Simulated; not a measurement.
## What DFT gives for Rb2Li3Ca3

```
Ca Li Rb
1.0
     2.59634    4.53972    0.20506
    -2.73220    4.61816    0.04405
     0.35869    0.32042   11.70674
Ca Li Rb
3 3 2
Direct
  0.96758 0.99219 0.35819
  0.00840 0.98077 0.67648
  0.98891 0.00204 0.98630
  0.67895 0.67769 0.20816
  0.62465 0.69161 0.81103
  0.41161 0.28442 0.49563
  0.38045 0.35205 0.16668
  0.63368 0.62955 0.47718
```

Level: r2SCAN, no spin polarisation; 500 eV; 4×4×2 (shifted by 0.5, 0.5, 0 steps) mesh; cold occupations (width 0.1371 eV); the program, fixed geometry.

Is the cell too large or too small?

The pressure is 4.3 GPa (compression positive), so with the atoms held at these fractions the cell would first expand; the forces are large, so a full relaxation may end otherwise. The principal stresses 3.3, 3.8, 5.8 GPa differ, so its shape would change too.

Metal or insulator?

It is a metal, with about 6.8 states/eV a cell as the mean within 0.25 eV of the Fermi level.

What do density and ELF say about some of the short contacts?

Li–Rb at 2.63 Å: least valence density 0.07 e/Å³ and ELF 0.02 there. Ca–Li at 2.89 Å: least valence density 0.09 e/Å³ and ELF 0.11 there. Ca–Rb at 3.25 Å: least valence density 0.07 e/Å³ and ELF 0.03 there. Both are smooth PAW fields, read partly inside the augmentation spheres.

Where is the largest force?

The largest is on Li6: 1.22 eV/Å, components (-0.61, -0.87, 0.59). It makes 132° with the line to a nearest neighbour, Rb8 at 2.63 Å.

Origin: a cell with a point defect, so it need not be a known compound. Caveats: the k mesh is coarse if the cell is a metal.

The run behind this (8 atoms in its input) took 8.8 s of wall time on 2 threads (processor not recorded). The program was a development build.
